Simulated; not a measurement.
input.yaml

```yaml
crystal:
  lattice:
    - [-1.9505918332, 1.9505918332, 1.9505918332]
    - [1.9505918332, -1.9505918332, 1.9505918332]
    - [1.9505918332, 1.9505918332, -1.9505918332]
  atoms:
    - { symbol: Lu, position: [0.0, 0.0, 0.0] }
hamiltonian:
  xc: pbe
  pseudopotentials:
    kind: paw
    paw:
      Lu: "pseudopotentials/Lu.paw"
basis:
  ecutwfc: 420
  fft_grid_basis: typed
kpoints:
  mp_grid: { grid: [19, 19, 19], shift: [0, 0, 0] }
magnetization:
  spin_polarized: false
scf:
  occupations: { method: fermi_dirac, width: 0.1 }
output:
  write_density: true
  write_potential: true
  elf: true
  volumetric_format: npy
```

Terminal output

```
Engine: dft, x86_64-unknown-linux-gnu
Pseudopotentials: kind: paw
Pseudopotential: Lu, paw, valence charge 25, recommended cutoff 420 eV (normal) 
Functional definition: PBE
  parameter kappa = 0.804
  parameter beta = 0.06672455060314922
  exchange = pbe_x(kappa = kappa, mu = beta*pi^2/3)
  correlation = pbe_c(beta = beta)
Crystal: 1 atoms, lattice volume = 29.687 Å³
Basis set: ecut = 420 eV, 603 PW (Γ)
Bands: 17, of which v1, the nominal top of the filled ones, is band 13 counted from 1 (12 counted from 0)
Symmetry: 48 space group operations
Space group: Im-3m (ITA 229), of the structure as read, at distance tolerance 3.1e-5 Å
k-points: 220 of 6859
Non-local potential: Lu, projectors of the file, l = 0: 3, l = 1: 2, l = 2: 2, l = 3: 3
PAW form: soft (Blöchl's): semilocal exchange-correlation on the pseudo side does not see the compensation charge
PAW one-centre angular grid: Lu, 590 points (default); XC on 64 Gauss nodes
Initial density: superposition of atomic densities (neutral atoms: chi_scale 0, normalization atom), corrected by the library's trained network
Initial wavefunctions: pseudopotential atomic-orbital guess
Functional: x = pbe(κ = 0.804, μ = 0.2195149727645171), c = pbe(β = 0.06672455060314922)
SCF iter   1: F=—  HF=-14732.324273 eV  |F-HF|=—  |Δ(HF+E_count)|=         —  Δρ=1.18e-3  dr2=2.36e-4  ethr=1.77e-3  ⟨swp⟩=5.5  Hψ=20525  notcnv=0
SCF iter   2: F=—  HF=-14732.321973 eV  |F-HF|=—  |Δ(HF+E_count)|=   2.30e-3  Δρ=1.53e-3  dr2=5.58e-4  ethr=9.45e-7  ⟨swp⟩=4.3  Hψ=13782  notcnv=0
SCF iter   3: F=—  HF=-14732.320978 eV  |F-HF|=—  |Δ(HF+E_count)|=   9.94e-4  Δρ=6.41e-4  dr2=1.16e-4  ethr=9.45e-7  ⟨swp⟩=3.1  Hψ=7776  notcnv=0
SCF iter   4: F=—  HF=-14732.320875 eV  |F-HF|=—  |Δ(HF+E_count)|=   1.03e-4  Δρ=2.96e-4  dr2=2.16e-5  ethr=4.65e-7  ⟨swp⟩=2.9  Hψ=8287  notcnv=0
SCF iter   5: F=—  HF=-14732.320877 eV  |F-HF|=—  |Δ(HF+E_count)|=   1.66e-6  Δρ=3.68e-5  dr2=2.59e-7  ethr=8.65e-8  ⟨swp⟩=2.1  Hψ=4913  notcnv=0
SCF iter   6: F=—  HF=-14732.320877 eV  |F-HF|=—  |Δ(HF+E_count)|=   5.11e-7  Δρ=2.25e-5  dr2=5.99e-8  ethr=4.00e-10  ⟨swp⟩=7.4  Hψ=18063  notcnv=0
SCF iter   7: F=—  HF=-14732.320876 eV  |F-HF|=—  |Δ(HF+E_count)|=   1.04e-6  Δρ=8.13e-6  dr2=3.40e-9  ethr=2.39e-10  ⟨swp⟩=6.1  Hψ=16598  notcnv=0
SCF iter   8: F=-14732.320876 eV  HF=-14732.320876 eV  |F-HF|=1.82e-8  |Δ(HF+E_count)|=   1.39e-7  Δρ=1.85e-6  dr2=2.43e-10  ethr=1.36e-11  ⟨swp⟩=5.1  Hψ=14881  notcnv=0
SCF 1 converged in 8 iterations: F = -14732.320876 eV  dr2 = 2.43e-10
SCF converged after 8 iterations
Free energy (F): -14732.320876 eV
Harris-Foulkes:  -14732.320876 eV  (|F-HF|=1.82e-8)
Internal energy: -14732.249809 eV  (E = F + TS)
E sigma→0 (E₀):  -14732.285343 eV
Entropy (-TS):   -0.071066 eV (-71.066 meV/atom)
Fermi energy:    13.565859 eV
--- Per-component energies (eV) ---
  E_band       = -13.080947
  E_kinetic    = 417.282390
  E_local      = -6771.282956  (includes V_loc(G=0)·N_el)
  E_nonlocal   = 576.624492
  E_hartree    = 2834.633080
  E_xc         = -217.497787
  E_vxc        = -257.353140  (∫ρ·V_xc dr)
  E_paw        = -7374.270953  (= ΣΔE_a)
  E_vpaw       = 352.382266  (= ΣTr[D̂ρ^β])
  E_aug_tail   = 0.000031  (compensation charges beyond the density's cutoff)
  E_ewald      = -4197.738107
  E_smearing   = -0.071066  (= −TS)
  E_closure    = 0.000000  (closes the sum)
  Σ components = -14732.320876   (vs F -14732.320876, Δ=0.00e0)
--- Band table (eV; the first three rows and the last of 220) ---
  k-point 0: bands = ["-42.8326", "-13.2832", "-13.2832", "-13.2832", "7.4544", "8.3781", "8.3781", "8.3781", "8.4677", "8.4677", "8.4677", "8.4849", "15.6762", "15.6762", "15.6762", "17.8729", "17.8729"]
  k-point 1: bands = ["-42.8318", "-13.2964", "-13.2874", "-13.2832", "7.5342", "8.3788", "8.3795", "8.3797", "8.4662", "8.4670", "8.4672", "8.4827", "15.6141", "15.6481", "15.7562", "17.7706", "17.8721"]
  k-point 2: bands = ["-42.8295", "-13.3344", "-13.2997", "-13.2833", "7.7693", "8.3808", "8.3834", "8.3844", "8.4619", "8.4644", "8.4652", "8.4779", "15.4423", "15.5367", "15.9944", "17.5561", "17.8746"]
  k-point 219: bands = ["-42.7809", "-13.6132", "-13.6109", "-13.6109", "8.3633", "8.4173", "8.4182", "8.4182", "8.4700", "8.4710", "8.4710", "12.1162", "12.1238", "18.8171", "18.8171", "18.9990", "19.8933"]
```

Launched by

```sh
dft run input.yaml --threads 1 --pin off --max-ram 3584MiB --backend cpu --events-out ev --progress --plain --runs-dir out
```

On 1 thread of Intel(R) Xeon(R) Platinum 8259CL CPU @ 2.50GHz (Skylake/Cascade Lake) (shared host) this took about 16 s of wall time and 13 s of CPU time.
